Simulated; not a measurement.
SnS in the rocksalt structure was put through the program (plane waves). The cell was relaxed with r2SCAN and then strained (xy shear, engineering strain (angle) +2.93 %), with the atoms relaxed again with r2SCAN; k points keep the names of the unstrained zone.

The cell:
```cif
data_structure
_symmetry_space_group_name_H-M 'P 1'
_symmetry_Int_Tables_number 1
_cell_length_a 4.1065
_cell_length_b 4.1065
_cell_length_c 4.1664
_cell_angle_alpha 59.516
_cell_angle_beta 59.516
_cell_angle_gamma 59.030
_cell_volume 48.95
loop_
_atom_site_label
_atom_site_type_symbol
_atom_site_fract_x
_atom_site_fract_y
_atom_site_fract_z
_atom_site_occupancy
Sn1 Sn 0.00000 0.00000 0.00000 1
S1 S 0.50000 0.50000 0.50000 1
```

Output, abridged:
```
scf.n_extra_bands = 4 over 10 filled bands (N_el = 20.0): the run solves 14 bands
Crystal: 2 atoms, lattice volume = 48.948 Å³
Basis set: ecut = 500 eV, 1243 PW (Γ)
Bands: 14, of which v1, the nominal top of the filled ones, is band 10 counted from 1 (9 counted from 0)
Symmetry: 8 space group operations
Space group: Immm (ITA 71)
k-points: 95 of 512
preconditioner: auto → none  [insulator: Δε(μ)=0.408 eV  ℏωp=23.7 eV]
SCF 1 converged in 7 iterations: F = -6945.239894 eV  dr2 = 9.26e-9
SCF converged after 7 iterations
Free energy (F): -6945.239894 eV
Fermi energy:    8.858975 eV
--- Per-component energies (eV) ---
  E_band       = -113.725450
  E_kinetic    = 290.528433
  E_local      = -1058.743785
  E_nonlocal   = -5.156773
  E_hartree    = 604.797919
  E_xc         = -467.487664
  E_vxc        = -199.782967
  E_paw        = -4763.898945
  E_vpaw       = -361.159636
  E_vtau       = 10.992515
  E_ewald      = -1545.904634
  E_core_change = 0.625553
--- Forces (eV/Å), atoms counted from 1 ---
  atom   1  Sn      0.00000      0.00000      0.00000
  atom   2  S       0.00000      0.00000      0.00000
--- Stress (GPa, compression-positive) ---
       -0.016168      -0.609458       0.000000
       -0.609458      -0.016168       0.000000
        0.000000       0.000000      -0.034511
  P = ⅓ Tr σ = -0.0223 GPa (-0.223 kbar)
--- Band table (eV; the first three rows and the last of 95) ---
  k-point 0: bands = […, -13.8725, -6.1416, 3.7471, 5.6153, 5.7289, 5.8524, 13.6335, 13.6433, 13.6810, 14.6579]
  k-point 1: bands = […, -13.8722, -6.0154, 2.8657, 5.7184, 5.8699, 6.4306, 12.5486, 12.7559, 12.7589, 15.0232]
  k-point 2: bands = […, -13.8688, -5.6723, 1.5066, 5.8029, 5.9262, 7.5015, 11.1159, 11.4575, 11.4921, 15.4000]
  k-point 94: bands = […, -13.8561, -4.6592, 2.4446, 2.5841, 4.1827, 4.4844, 11.8682, 14.3388, 14.3937, 14.4853]
```

The file bands.tsv (bands near the Fermi energy, numbered from 0, rounded):
```tsv
# k_distance	band_5	band_6	band_7	band_8	band_9	band_10	band_11	band_12	band_13
# fermi_ev = 8.858975
# [0, 0, 0] at k_distance = 0.000000
# [0.5, 0, 0.5] at k_distance = 1.082326
# [0.625, 0.25, 0.625] at k_distance = 1.464924
# [0.375, 0.375, 0.75] at k_distance = 2.134116
# [0.5, 0.5, 0.5] at k_distance = 2.793516
# [0.5, 0.25, 0.75] at k_distance = 3.558713
# [0.5, 0.475, 0.525] at k_distance = 4.247390
# levels_relative_to = fermi_ev
0.000	-15.001	-5.112	-3.244	-3.130	-3.007	4.774	4.784	4.822	5.799
1.082	-13.516	-6.413	-6.265	-4.528	-4.527	2.997	5.353	5.503	5.752
1.465	-13.525	-7.625	-5.981	-4.041	-2.959	3.049	3.595	4.995	5.692
2.134	-13.538	-7.699	-5.993	-3.908	-2.927	3.128	3.672	4.983	5.566
2.794	-13.896	-8.923	-2.886	-2.810	0.000	0.508	1.301	1.395	8.525
3.559	-13.485	-7.478	-5.610	-5.605	-1.455	1.614	4.449	4.463	7.778
4.247	-13.887	-8.903	-3.006	-2.857	0.110	0.194	1.417	1.699	8.413
```
In order the rows are Γ, X, U, K, L, W, (1/2, 0.475, 0.525).

**Question.** Reconstruct the input.

**Answer.**
```yaml
crystal:
  # lattice and atoms as above
kpoints:
  mp_grid: { grid: [8, 8, 8] }
  band_path:
    path:
      - [0.0, 0.0, 0.0]
      - [0.5, 0.0, 0.5]
      - [0.625, 0.25, 0.625]
      - [0.375, 0.375, 0.75]
      - [0.5, 0.5, 0.5]
      - [0.5, 0.25, 0.75]
      - [0.5, 0.475, 0.525]
    npoints: 1
hamiltonian:
  xc: r2scan
scf:
  occupations: { method: fixed }
  n_extra_bands: 4
output:
  forces: true
  stress: true
  eigenvalues: true
```
The term E_vtau belongs to a meta-GGA, which reads the kinetic-energy density. There is no exchange loop, so no exact exchange. A single point prints forces and stress when the output block asks for them. Close relatives of this functional can't be ruled out from these lines alone. Keys that aren't typed take their defaults; thresholds and the kind of smearing can't be read off these lines.

With r2SCAN the gap is 0.08 eV and direct, at k = (1/2, 0.475, 0.525). (Strain can split the valleys, and only one was followed off the mesh: the true gap may be a little smaller.)

No spin polarisation and no zero-point or thermal motion; the cell was built from a prototype and may be hypothetical.

Spin-orbit coupling is left out, which matters wherever the heavy atoms make up the band edges.

Gaps or overlaps of about a tenth of an eV are at the limit of these meshes: between the points read a gap can be smaller or closed.

The r2SCAN single point behind this (2 atoms in its input) took 2.8 s on 4 threads (processor not recorded). The program was a development build.
